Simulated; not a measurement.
Method: r2SCAN, collinear spin; PAW, plane waves to 500 eV, 5×5×5 Γ-centred mesh, methfessel-paxton occupations (width 0.0474 eV), atoms fixed.

Computed maps in the lattice plane spanned by b (left to right, 3.87 Å, 12 points from zero) and c (bottom to top, 3.87 Å, 12 points from zero), 90° apart, at height 0.479 along a. The fields are smooth PAW ones with compensation charges, not the true ones near nuclei.

Valence density. Digits on a logarithmic scale: 0 up to 0.03 e/Å³, each further digit a factor of 1.6, 9 from 1.3 e/Å³ up:
```
334689986422
444567765334
776567765456
998689997579
999899999689
999899999689
998799998679
876568975457
554578875444
334699996432
235799997422
235799997422
```

Spin density. Ten even steps from '0' (0.00 e/Å³) to '9' (0.02 e/Å³):
```
000000000000
000000000000
000011001000
000125221000
000028841000
000018940000
000135421000
000011011000
000000000000
000000000000
000000000000
000000000000
```

Q: The cell is LaTiO3. Which atoms lie within 0.2 Å of this plane, and where (fractions of b and c)?

A: O at (0.45, 0.06), O at (0.02, 0.53), Ti at (0.48, 0.53). The whole cell:
```
O Ti La
1.0
     3.87247    0.00015    0.00020
     0.00015    3.87203   -0.00001
     0.00020   -0.00001    3.87236
O Ti La
3 1 1
Cartesian
  1.9892 1.7574 0.2261
  0.0119 2.1143 1.9768
  1.8542 0.0730 2.0714
  1.7760 1.8708 2.0505
  0.0277 0.1047 0.0503
```

The state carries no moments; the state need not be the lowest.

Origin: a strained cell with displaced atoms, so it need not be a known compound. Caveats: an odd electron count with no moments left, so an order that this cell can't hold may lie lower; the k mesh is coarse if the cell is a metal; atoms or cell far from equilibrium; f levels without a U or exact exchange are poorly placed.

Run time: the run behind this (5 atoms in its input) took 2 min of wall time on one thread (processor not recorded). The program was a development build.
